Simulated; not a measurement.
Runs of the program on BIr. Symmetry: Pm-3m, No. 221, cubic system. The conventional cell has a = 2.736 Å, b = 2.736 Å, c = 2.736 Å, α = 90.00°, β = 90.00°, γ = 90.00°. B (site symmetry m-3m) is surrounded by 8 Ir at 2.37 Å. Ir (site symmetry m-3m) has 8 B at 2.37 Å as nearest neighbours. The cell was built by a generator and needn't be a form met in nature.

```csv
task,level,cell,cutoff (eV),points for each segment of the path,gap on the mesh (eV),pressure (GPa),relaxed volume (Å³/atom)
band structure,HSE03,as given,420,4,-,-7.8,-
band structure,HSE06,as given,420,4,-,-8.5,-
relaxation of cell and atoms,HSEsol,relaxed,420,-,1.38,0.0,9.87
single point,r2SCAN50,as given,500,-,3.03,(a),-
relaxation of cell and atoms,B3LYP,relaxed,420,-,1.78,0.0,(b)
```

Alike in all rows: potentials or basis built-in PAW; no spin polarisation; k mesh 5 × 5 × 5; smearing fermi-dirac 0.05 eV; the mesh is coarse, so values aren't converged.

Task: Fill in the values left out.

Result: (a) -19.1; (b) 10.40.

Caveats: all runs use coarse meshes; spin-orbit coupling is left out, which moves the levels of the heavy elements; the PAW data sets come from PBE, with cores solved anew for the run's functional, which leaves a small shift of forces and pressure; the thresholds are loose for stress (some runs); odd divisions of the mesh miss points on the zone boundary, where band edges often lie, so the gap on the mesh can be too wide (some runs); the plane-wave basis is chosen anew once the cell has moved, so the energies of steps on either side of that aren't comparable (some runs); so large a pressure means that the cell lies far from this level's equilibrium, or that cutoff or potentials fall short (some runs).

A k mesh can miss the band edges, and the runs leave out spin-orbit coupling on Ir.

Time and hardware: 5 timed runs behind this (inputs of 2 atoms) needed 12 to 37 s of wall time each (median 14 s), on 2 threads of AMD EPYC 7R13 (Zen 3) or Intel Xeon Platinum 8259CL (Skylake/Cascade Lake), plus one NVIDIA H100 GPU for 4 of the runs. For example: r2SCAN50 single point, 12 s on one NVIDIA H100 GPU, with 2 threads; HSEsol cell relaxation, 37 s on 2 threads. The times give a sense of scale, and aren't a controlled comparison. The hosts were shared, and the program was a development build.
